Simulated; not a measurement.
Polymorphs of Sn2As2Se

The calculation used DFT PBE, scalar-relativistic, plane waves, PAW. Settings: cutoff 420 eV, Γ-centred meshes spaced at most about 0.3 Å⁻¹, and about 0.25 Å⁻¹ or finer for metals (2π included), Gaussian smearing. No spin polarisation.

Energies over the elements count from the elements' standard structures at the same level, with no fitted energy shifts. The references include grey tin.

Temperature and zero-point effects are left out. The comparison covers the computed candidates alone. No dispersion correction is applied, so the spacing and binding between layers, chains or molecules are poorly described (P6/mmm at 50.4 Å³/atom), and this can change margins and order among such cells. The reference forms of As and Se are held partly by dispersion forces, which this level lacks.

Invented guesses were relaxed alike, and ends that match in structure were merged. ΔE counts from the first row. Coordination counts As or Se atoms around Sn (for each partner element, those within 1.25 times its shortest distance or 1.15 times the sum of covalent radii, where it is the nearest in units of that sum or under 1.3; the shortest distance is added where it is long for a bond). The ends were matched against large subsets of the Crystallography Open Database and the Materials Project, so a missing match doesn't prove that a structure is unreported.

```tsv
#	reached from	type and space group	atoms	Å³/atom	coordination	ΔE (meV/atom)	gap on mesh (eV)	in databases
1	random cell	I4/mmm (No. 139)	5	25.1	Sn 4	0	0.00	no match
2	random cell	P6/mmm (No. 191)	5	27.0	Sn 5	189	0.00	no match
3	random cell	Cmmm (No. 65)	5	32.1	Sn 4	344	0.00	no match
4	random cell	P6/mmm (No. 191)	5	50.4	Sn 3 from 3.1 Å	579	0.00	no match
```

The lowest: Space group I4/mmm (No. 139), tetragonal, a = 5.311 Å, c = 8.885 Å. Sn has 4 As at 2.83 Å and 4 Se at 3.46 Å; As has 1 As at 2.47 Å, 4 Sn at 2.83 Å and 1 Se at 3.21 Å; Se has 2 As at 3.21 Å and 8 Sn at 3.46 Å. Its energy over the elements is +0.01 eV/atom. The formation energy is too near zero to say whether this cell lies below the elements. An observed structure of this formula, if there is one, may be missing.

```
Sn As Se
1.0
    -2.65548    2.65548    4.44240
     2.65548   -2.65548    4.44240
     2.65548    2.65548   -4.44240
Sn As Se
2 2 1
Cartesian
  0.0000 2.6555 2.2212
  2.6555 0.0000 2.2212
  0.0000 0.0000 1.2328
  0.0000 0.0000 7.6520
  0.0000 0.0000 4.4424
```

The second: Space group P6/mmm (No. 191), hexagonal, a = 5.169 Å, c = 5.827 Å. Sn has 2 As at 2.91 Å, 3 Se at 2.98 Å and 3 Sn at 2.98 Å; around As lie 2 Sn at 2.91 Å and 3 As at 2.98 Å; Se has 6 Sn at 2.98 Å. Counting As or Se atoms around Sn, the first has Sn 4 and the second has Sn 5. The first holds As–As pairs (shortest 2.47 Å); in the second the shortest As–As distance is 2.98 Å. Cells relaxed within their symmetry can be saddle points. Some structure types and database cells were kept out of the candidates from the start, so a known form may be missing.
